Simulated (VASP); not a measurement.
A run of VASP 6.6.1 is set up as follows.

File POSCAR:

```
LaP
1.0
    0.0000000000      3.3164090120      3.3164090120
    3.3164090120      0.0000000000      3.3164090120
    3.3164090120      3.3164090120      0.0000000000
La P
1 1
Direct
    0.0000000000      0.0000000000      0.0000000000
    0.2500000000      0.2500000000      0.2500000000
```

INCAR.step1

```
SYSTEM = LaP
PREC = Accurate ; ENCUT = 520
EDIFF = 1E-5 ; ISMEAR = 0
SIGMA = 0.01 ; LREAL = .False.
LASPH = .True. ; NELM = 100
ALGO = Normal ; ISIF = 2
LWAVE = .True. ; LCHARG = .False.
GGA = PE ; NBANDS = 15
```

File INCAR.step2:

```
SYSTEM = LaP
PREC = Accurate ; ENCUT = 520
EDIFF = 1E-6 ; ISMEAR = 0
SIGMA = 0.01 ; LREAL = .False.
LASPH = .True. ; NELM = 100
ALGO = Normal ; ISIF = 2
LWAVE = .False. ; LCHARG = .False.
GGA = PE ; LHFCALC = .True.
HFSCREEN = 0.2079 ; PRECFOCK = Normal
ISTART = 1 ; NBANDS = 15
```

KPOINTS

```
regular mesh
0
Gamma
  4 4 4
  0 0 0
```

Potentials or basis: VASP PAW PBE potentials, release 64 (La, P).

Command:

```bash
$ cat potpaw_PBE.64/La/POTCAR potpaw_PBE.64/P/POTCAR > POTCAR
$ cp INCAR.step1 INCAR
$ mpirun -np 1 vasp_std > vasp.out
$ cp INCAR.step2 INCAR
$ mpirun -np 1 vasp_std > vasp.out
```

(1) Estimate the pressure.

(2) Predict the band gap on the k mesh.

Answers

(1) -0.4 GPa.

(2) 2.11 eV, direct.

Caveat: the PAW data sets were made with another functional, which shifts forces and pressure a little; spin-orbit coupling is left out, which moves the levels of the heavy elements.

The HSE06 single point behind this (2 atoms in its input) needed 4.9 min on one MPI rank of Intel Xeon 6975P-C (Granite Rapids). The host was shared, so the time is rough.
